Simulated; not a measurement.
MgSe in the zincblende structure, relaxed with r2SCAN in a PAW code: space group F-43m (No. 216), cubic; a = 5.947 Å in the conventional setting, 26.29 Å³ an atom. Mg is surrounded by 4 Se at 2.58 Å; Se is surrounded by 4 Mg at 2.58 Å. It was then strained (uniaxial along z, other directions held), atoms relaxed again within the symmetry left. Unstrained, HSE06 gives 3.620 eV (Γ, 6×6×6 mesh), and the band edges keep their places in every row. Only one sign of strain is shown, since it lowers the symmetry, and equivalent edge states can then move with another slope on the other side. Stress is positive in compression. The calculation is spin-unpolarised, and the structure need not be a phase that has been made.

Axes as in this cell:
```xyz
2
Lattice="0.0000 2.9735 2.9735 2.9735 0.0000 2.9735 2.9735 2.9735 0.0000" Properties=species:S:1:pos:R:3 pbc="T T T"
Mg    0.0000    0.0000    0.0000
Se    1.4868    1.4868    1.4868
```

```tsv
strain (%)	ε	ΔE_g, HSE06 (eV)	Δσ_zz, r2SCAN (GPa)
+1.0	+0.0100	-0.057	-0.63
+2.38	+0.0238	-0.136	-1.48
+3.0	+0.0300	-0.172	-1.85
+4.0	+0.0400	-0.230	-2.46
```

Fit ΔE_g = a x + b x² to these rows by least squares, with x = ε.
The normal equations take Σx² = 3.166e-03, Σx³ = 1.055e-04, Σx⁴ = 3.701e-06, ΣxΔE = -1.817e-02 and Σx²ΔE = -6.055e-04, and give a = -5.67 eV, b = -1.9 eV; the largest residual is 0.000 eV.

Fit the change of σ_zz in the same way.
Δσ_zz = -63.1 x + (41) x² GPa. The slope, 63 GPa, is C₁₁ in these axes.

Predict the withheld row at +2.0 % (x = +0.0200).
ΔE_g ≈ -5.67 × (+0.0200) + (-1.9) × (+0.0200)² = -0.114 eV, and Δσ_zz ≈ -1.25 GPa. The runs give -0.114 eV and -1.24 GPa, off by 0.000 eV and +0.01 GPa.

The runs are scalar-relativistic, without spin-orbit coupling.

Wall times with 2 atoms in the input: r2SCAN single point (6 runs), 2.6 to 5.3 s each on 2 to 4 threads; HSE06 single point (6 runs), 24 to 87 s each on 2 to 4 threads, plus one NVIDIA H100 GPU for 4 of the runs. They ran on 2 to 4 threads of AMD EPYC 7R13 (Zen 3) or Arm Neoverse V1 (where recorded), plus one NVIDIA H100 GPU for 4 of the runs. This isn't a like-for-like benchmark. Some hosts were shared, so the times are rough. The program was a development build.
